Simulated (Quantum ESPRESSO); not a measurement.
# TlRu (P-6m2) in Quantum ESPRESSO: reference runs

Aim: a first look at TlRu with PBE, on the cell as given.

Program: Quantum ESPRESSO 7.5. These are calculated values, not measurements. Logs are shortened: lines on timing, memory, paths and dates and some standing lists are left out, and cuts for length are marked.

## Step 1: Starting point

It takes space group P-6m2 (No. 187, hexagonal). Conventional cell: a = 3.658 Å, b = 3.658 Å, c = 3.715 Å, α = 90.00°, β = 90.00°, γ = 120.00°. Tl (site symmetry -6m2) has 6 Ru at 2.81 Å as nearest neighbours. Ru (site symmetry -6m2) is surrounded by 6 Tl at 2.81 Å.

The cell was built by a generator and needn't be a form met in nature.

## Step 2: Single point, PBE

Input file pw.in:

```
&CONTROL
  calculation = 'scf'
  prefix = 'pwscf'
  outdir = './tmp'
  pseudo_dir = './pseudo'
  tprnfor = .true.
  tstress = .true.
  disk_io = 'nowf'
/
&SYSTEM
  ibrav = 0
  nat = 2
  ntyp = 2
  ecutwfc = 60
  ecutrho = 440
  nbnd = 22
  occupations = 'smearing'
  smearing = 'fd'
  degauss = 0.00367493
/
&ELECTRONS
  conv_thr = 4d-10
  electron_maxstep = 120
  mixing_beta = 0.5
/
ATOMIC_SPECIES
Tl   204.3800 Tl_pbe_v1.2.uspp.F.UPF
Ru   101.0700 Ru_ONCV_PBE-1.0.oncvpsp.upf
CELL_PARAMETERS angstrom
   3.6584518000    0.0000000000    0.0000000000
  -1.8292259000    3.1683122000    0.0000000000
   0.0000000000    0.0000000000    3.7152154200
ATOMIC_POSITIONS crystal
Tl     0.0000000000    0.0000000000    0.5000000000
Ru     0.6666666700    0.3333333300    0.0000000000
K_POINTS automatic
8 8 7 0 0 0
```

Potentials or basis: SSSP 1.3 efficiency PBE.

The run is started by

```bash
$ OMP_NUM_THREADS=1 pw.x -in pw.in > pw.out
```

pw.out:

```text
This program is part of the open-source Quantum ESPRESSO suite
     for quantum simulation of materials; please cite
         "P. Giannozzi et al., J. Phys.:Condens. Matter 21 395502 (2009);
         "P. Giannozzi et al., J. Phys.:Condens. Matter 29 465901 (2017);
         "P. Giannozzi et al., J. Chem. Phys. 152 154105 (2020);
     in publications or presentations arising from this work. More details at

     Message from routine setup:
     using ibrav=0 with symmetry is DISCOURAGED, use correct ibrav instead

     G-vector sticks info
     --------------------
     sticks:   dense  smooth     PW     G-vecs:    dense   smooth      PW
     Sum        1453     793    241                45167    18287    2959

     Using Slab Decomposition

     bravais-lattice index     =            0
     lattice parameter (alat)  =       6.9135  a.u.
     unit-cell volume          =     290.6069 (a.u.)^3
     number of atoms/cell      =            2
     number of atomic types    =            2
     number of electrons       =        29.00
     number of Kohn-Sham states=           22
     kinetic-energy cutoff     =      60.0000  Ry
     charge density cutoff     =     440.0000  Ry
     scf convergence threshold =      4.0E-10
     mixing beta               =       0.5000
     number of iterations used =            8  plain     mixing
     Exchange-correlation= PBE
                           (   1   4   3   4   0   0   0)

     celldm(1)=   6.913472  celldm(2)=   0.000000  celldm(3)=   0.000000
     celldm(4)=   0.000000  celldm(5)=   0.000000  celldm(6)=   0.000000

     crystal axes: (cart. coord. in units of alat)
               a(1) = (   1.000000   0.000000   0.000000 )
               a(2) = (  -0.500000   0.866025   0.000000 )
               a(3) = (   0.000000   0.000000   1.015516 )

     reciprocal axes: (cart. coord. in units 2 pi/alat)
               b(1) = (  1.000000  0.577350 -0.000000 )
               b(2) = (  0.000000  1.154701  0.000000 )
               b(3) = (  0.000000 -0.000000  0.984721 )

     PseudoPot. # 1 for Tl read from file:
     Tl_pbe_v1.2.uspp.F.UPF
     Pseudo is Ultrasoft + core correction, Zval = 13.0
     Generated by new atomic code, or converted to UPF format
     Using radial grid of  899 points,  6 beta functions with:
                l(1) =   0
                l(2) =   0
                l(3) =   1
                l(4) =   1
                l(5) =   2
                l(6) =   2
     Q(r) pseudized with  6 coefficients,  rinner =    1.100   1.100   1.100
                                                       1.100   1.100

     PseudoPot. # 2 for Ru read from file:
     Ru_ONCV_PBE-1.0.oncvpsp.upf
     Pseudo is Norm-conserving, Zval = 16.0
     Generated using ONCVPSP code by D. R. Hamann
     Using radial grid of 1458 points,  6 beta functions with:
                l(1) =   0
                l(2) =   0
                l(3) =   1
                l(4) =   1
                l(5) =   2
                l(6) =   2

     atomic species   valence    mass     pseudopotential
     Tl               13.00   204.38000     Tl( 1.00)
     Ru               16.00   101.07000     Ru( 1.00)

     12 Sym. Ops. (no inversion) found

   Cartesian axes

     site n.     atom                  positions (alat units)
         1        Tl     tau(   1) = (   0.0000000   0.0000000   0.5077579  )
         2        Ru     tau(   2) = (   0.5000000   0.2886751   0.0000000  )

     number of k points=    40  Fermi-Dirac smearing, width (Ry)=  0.0037
                       cart. coord. in units 2pi/alat
        k(    1) = (   0.0000000   0.0000000   0.0000000), wk =   0.0044643
        k(    2) = (   0.0000000   0.0000000   0.1406745), wk =   0.0089286
        k(    3) = (   0.0000000   0.0000000   0.2813489), wk =   0.0089286
        k(    4) = (   0.0000000   0.0000000   0.4220234), wk =   0.0089286
        k(    5) = (   0.0000000   0.1443376   0.0000000), wk =   0.0267857
        k(    6) = (   0.0000000   0.1443376   0.1406745), wk =   0.0535714
[... 32 lines left out ...]
        k(   39) = (   0.2500000   0.5773503   0.2813489), wk =   0.0535714
        k(   40) = (   0.2500000   0.5773503   0.4220234), wk =   0.0535714

     Dense  grid:    45167 G-vectors     FFT dimensions: (  48,  48,  48)

     Smooth grid:    18287 G-vectors     FFT dimensions: (  36,  36,  36)

     Check: negative core charge=   -0.000002

     Initial potential from superposition of free atoms

     starting charge      28.9946, renormalised to      29.0000

     negative rho (up, down):  5.022E-02 0.000E+00
     Starting wfcs are   19 randomized atomic wfcs +    3 random wfcs

     Self-consistent Calculation

     iteration #  1     ecut=    60.00 Ry     beta= 0.50
     Davidson diagonalization with overlap
     ethr =  1.00E-02,  avg # of iterations =  4.9

     negative rho (up, down):  5.192E-02 0.000E+00

     total energy              =    -333.13847394 Ry
     estimated scf accuracy    <       0.48279885 Ry

     iteration #  2     ecut=    60.00 Ry     beta= 0.50
     Davidson diagonalization with overlap
     ethr =  1.66E-03,  avg # of iterations =  2.1

     negative rho (up, down):  5.236E-02 0.000E+00

     total energy              =    -333.24101728 Ry
     estimated scf accuracy    <       0.96083253 Ry

     iteration #  3     ecut=    60.00 Ry     beta= 0.50
     Davidson diagonalization with overlap
     ethr =  1.66E-03,  avg # of iterations =  2.0

     negative rho (up, down):  5.360E-02 0.000E+00

     total energy              =    -333.37361255 Ry
     estimated scf accuracy    <       0.00425677 Ry

     iteration #  4     ecut=    60.00 Ry     beta= 0.50
     Davidson diagonalization with overlap
     ethr =  1.47E-05,  avg # of iterations =  6.2
[... 37 lines left out ...]
     negative rho (up, down):  5.413E-02 0.000E+00

     total energy              =    -333.37573104 Ry
     estimated scf accuracy    <       0.00000002 Ry

     iteration #  9     ecut=    60.00 Ry     beta= 0.50
     Davidson diagonalization with overlap
     ethr =  7.68E-11,  avg # of iterations =  2.1

     negative rho (up, down):  5.413E-02 0.000E+00

     total energy              =    -333.37573105 Ry
     estimated scf accuracy    <          4.8E-10 Ry

     iteration # 10     ecut=    60.00 Ry     beta= 0.50
     Davidson diagonalization with overlap
     ethr =  1.65E-12,  avg # of iterations =  4.5

     negative rho (up, down):  5.413E-02 0.000E+00

     End of self-consistent calculation

          k = 0.0000 0.0000 0.0000 (  2255 PWs)   bands (ev):

   -58.0249 -27.9979 -27.9979 -27.9836   2.6197   2.8882   2.8882   2.9873
     2.9873   4.8026  12.1741  12.4236  12.4236  13.5157  13.5157  17.1554
    21.4344  22.1024  22.1024  23.7688  25.9198  25.9198

          k = 0.0000 0.0000 0.1407 (  2273 PWs)   bands (ev):

   -58.0248 -27.9977 -27.9977 -27.9871   2.6816   2.8647   2.8647   2.9783
     2.9783   5.0569  12.0627  12.5046  12.5046  13.4951  13.4951  15.7468
    22.2585  22.2585  22.7793  24.4029  25.9195  25.9195

          k = 0.0000 0.0000 0.2813 (  2303 PWs)   bands (ev):

   -58.0245 -27.9974 -27.9974 -27.9951   2.8167   2.8289   2.8289   2.9414
     2.9414   5.7955  11.3069  12.7215  12.7215  13.4173  13.4173  14.2503
    22.5685  22.5685  23.6239  25.3846  26.0788  26.0788

          k = 0.0000 0.0000 0.4220 (  2322 PWs)   bands (ev):

   -58.0242 -28.0014 -27.9971 -27.9971   2.8181   2.8181   2.8940   2.8940
     2.9220   6.7908   9.9031  12.9998  12.9998  13.2541  13.2541  13.8897
    22.7454  22.7454  24.1368  24.7663  26.5349  26.5350

          k = 0.0000 0.1443 0.0000 (  2291 PWs)   bands (ev):

   -58.0247 -28.0020 -27.9989 -27.9833   2.6460   2.8683   2.9320   2.9713
     2.9749   5.0596  12.2283  12.3032  12.5683  13.2435  13.5337  17.7950
    19.5842  21.0564  22.2138  23.7776  26.8120  27.1771
[... 45 lines left out ...]
   -58.0236 -28.0219 -28.0038 -27.9820   2.6485   2.8711   2.8920   2.9157
     3.1525   6.9569  11.1218  12.4433  12.4861  13.4873  13.6196  15.2406
    18.0323  21.0313  22.0858  23.6451  26.8518  27.0011

          k = 0.0000 0.4330 0.1407 (  2284 PWs)   bands (ev):

   -58.0235 -28.0214 -28.0037 -27.9851   2.6788   2.8510   2.9106   2.9320
     3.1512   7.1150  11.1298  12.3327  12.7526  13.1928  13.6772  15.3226
    18.6291  18.8965  22.7393  23.5067  26.5049  28.0018

          k = 0.0000 0.4330 0.2813 (  2283 PWs)   bands (ev):

   -58.0232 -28.0204 -28.0034 -27.9920   2.7240   2.7849   2.9029   3.0697
     3.1445   7.5229  11.1721  12.3712  12.7336  13.0493  13.7225  15.3009
    17.0486  20.0791  20.9557  23.4822  26.5330  26.5618

          k = 0.0000 0.4330 0.4220 (  2275 PWs)   bands (ev):

   -58.0230 -28.0196 -28.0033 -27.9975   2.7155   2.7692   2.9004   3.1352
     3.1907   7.9394  11.1569  12.4442  12.5843  13.2250  13.7508  14.4452
    17.0648  19.3878  21.8475  23.3092  24.5858  25.8587

          k = 0.0000-0.5774 0.0000 (  2282 PWs)   bands (ev):

   -58.0234 -28.0259 -28.0048 -27.9818   2.6259   2.8750   2.8912   2.9035
     3.1999   7.7674  10.3778  12.3848  12.4508  13.6371  13.7704  14.7348
    17.4647  22.0673  22.1401  23.4094  25.9034  26.5560

          k = 0.0000-0.5774 0.1407 (  2276 PWs)   bands (ev):

   -58.0233 -28.0255 -28.0047 -27.9848   2.6557   2.8332   2.9023   2.9577
     3.1995   7.8640  10.4676  12.2478  12.8594  13.2566  13.8171  14.6854
    18.1637  19.7151  21.8999  23.3709  26.9136  27.7571

          k = 0.0000-0.5774 0.2813 (  2268 PWs)   bands (ev):

   -58.0230 -28.0244 -28.0045 -27.9915   2.7059   2.7629   2.9014   3.1054
     3.1964   8.0853  10.7817  12.2462  12.6769  13.5411  13.8542  14.4564
    17.6841  19.7441  19.7663  23.3526  26.2576  26.5540

          k = 0.0000-0.5774 0.4220 (  2266 PWs)   bands (ev):

   -58.0228 -28.0235 -28.0043 -27.9968   2.6910   2.7580   2.9025   3.1921
     3.2316   8.2800  11.1755  12.3235  12.3342  13.8790  13.9209  14.2577
    16.7833  18.0971  21.6877  23.1389  24.2932  25.9679

          k = 0.1250 0.2165 0.0000 (  2293 PWs)   bands (ev):

   -58.0243 -28.0086 -28.0011 -27.9829   2.6860   2.8403   2.9349   2.9627
     3.0011   5.5696  12.0635  12.3264  12.8370  12.9132  13.5540  17.8833
    18.8397  19.1467  22.5284  24.5151  26.6372  28.9636

          k = 0.1250 0.2165 0.1407 (  2288 PWs)   bands (ev):

   -58.0242 -28.0083 -28.0009 -27.9862   2.7475   2.8391   2.9036   2.9427
     3.0096   5.7958  12.1312  12.2220  12.7125  13.0154  13.5047  17.1232
    18.2757  19.4776  24.2976  24.7710  26.4720  26.6585

          k = 0.1250 0.2165 0.2813 (  2290 PWs)   bands (ev):

   -58.0239 -28.0077 -28.0006 -27.9936   2.8191   2.8412   2.8938   2.9143
     3.0134   6.4315  11.5640  12.3494  12.8236  13.0067  13.4484  15.2701
    18.7838  20.3469  24.4426  24.9242  25.5452  26.1764

          k = 0.1250 0.2165 0.4220 (  2284 PWs)   bands (ev):

   -58.0237 -28.0071 -28.0004 -27.9996   2.8038   2.8286   2.8875   2.9290
     3.0636   7.2151  10.5845  12.6328  12.8493  13.1170  13.4388  14.2104
    19.3378  21.4571  23.1646  23.8260  24.9727  26.6767

          k = 0.1250 0.3608 0.0000 (  2293 PWs)   bands (ev):
[... 73 lines left out ...]
   -58.0232 -28.0211 -28.0133 -27.9816   2.7939   2.8026   2.8915   2.9552
     3.0460   8.1135  11.0197  12.2508  12.4372  13.5034  14.0542  14.4828
    14.9095  23.0486  23.5673  25.0285  25.7443  27.2605

          k = 0.2500 0.5774 0.1407 (  2279 PWs)   bands (ev):

   -58.0231 -28.0207 -28.0131 -27.9845   2.8022   2.8383   2.9062   2.9490
     3.0568   8.1577  11.2012  12.1067  12.3833  13.1566  14.3361  14.5392
    15.5713  20.7313  22.5426  23.9387  27.2176  27.5039

          k = 0.2500 0.5774 0.2813 (  2275 PWs)   bands (ev):

   -58.0229 -28.0197 -28.0127 -27.9911   2.7875   2.8397   2.9161   3.0743
     3.0816   8.2917  11.2884  12.0166  12.4269  12.9514  14.5713  14.9570
    16.8083  18.4647  20.3151  21.8617  27.8199  29.6641

          k = 0.2500 0.5774 0.4220 (  2272 PWs)   bands (ev):

   -58.0227 -28.0190 -28.0123 -27.9964   2.7455   2.8350   2.9404   3.0869
     3.2124   8.4531  11.1528  11.6195  12.8928  13.4303  14.3527  15.7680
    16.7514  18.2487  18.6802  20.1845  28.2355  30.4740

     the Fermi energy is    13.7583 ev

!    total energy              =    -333.37573105 Ry
     estimated scf accuracy    <          4.0E-11 Ry
     smearing contrib. (-TS)   =      -0.00160401 Ry
     internal energy E=F+TS    =    -333.37412704 Ry

     The total energy is F=E-TS. E is the sum of the following terms:
     one-electron contribution =     -83.97808387 Ry
     hartree contribution      =      61.03249383 Ry
     xc contribution           =     -81.92596019 Ry
     ewald contribution        =    -228.50257682 Ry

     convergence has been achieved in  10 iterations

     negative rho (up, down):  5.413E-02 0.000E+00

     Forces acting on atoms (cartesian axes, Ry/au):

     atom    1 type  1   force =     0.00000000    0.00000000    0.00000000
     atom    2 type  2   force =    -0.00000000   -0.00000000    0.00000000

     Total force =     0.000000     Total SCF correction =     0.000000

     Computing stress (Cartesian axis) and pressure

     negative rho (up, down):  5.413E-02 0.000E+00
          total   stress  (Ry/bohr**3)                   (kbar)     P=      -65.67
  -0.00053793   0.00000000  -0.00000000          -79.13        0.00       -0.00
  -0.00000000  -0.00053793  -0.00000000           -0.00      -79.13       -0.00
  -0.00000000  -0.00000000  -0.00026337           -0.00       -0.00      -38.74

=------------------------------------------------------------------------------=
   JOB DONE.
=------------------------------------------------------------------------------=
```

Run time: 49 s. Hardware: 1 thread of Intel Xeon Platinum 8259CL at 2.50GHz (Skylake/Cascade Lake), shared host; peak memory 0.22 GiB.

What came out:

```
Free energy            : -4535.8079 eV
Pressure               : -6.6 GPa
Band gap on the k mesh : none (metal or under the smearing width)
```

Levels at points of the mesh, in eV from the Fermi level:
```tsv
k point	band 12	band 13	band 14	band 15	band 16	band 17	band 18	band 19
(0.00, 0.00, 0.00)	-1.33	-1.33	-0.24	-0.24	3.40	7.68	8.34	8.34
(0.00, -0.50, 0.00)	-1.37	-1.31	-0.12	0.01	0.98	3.71	8.31	8.38
```

Spin-orbit coupling is left out, which matters for the levels of Tl.
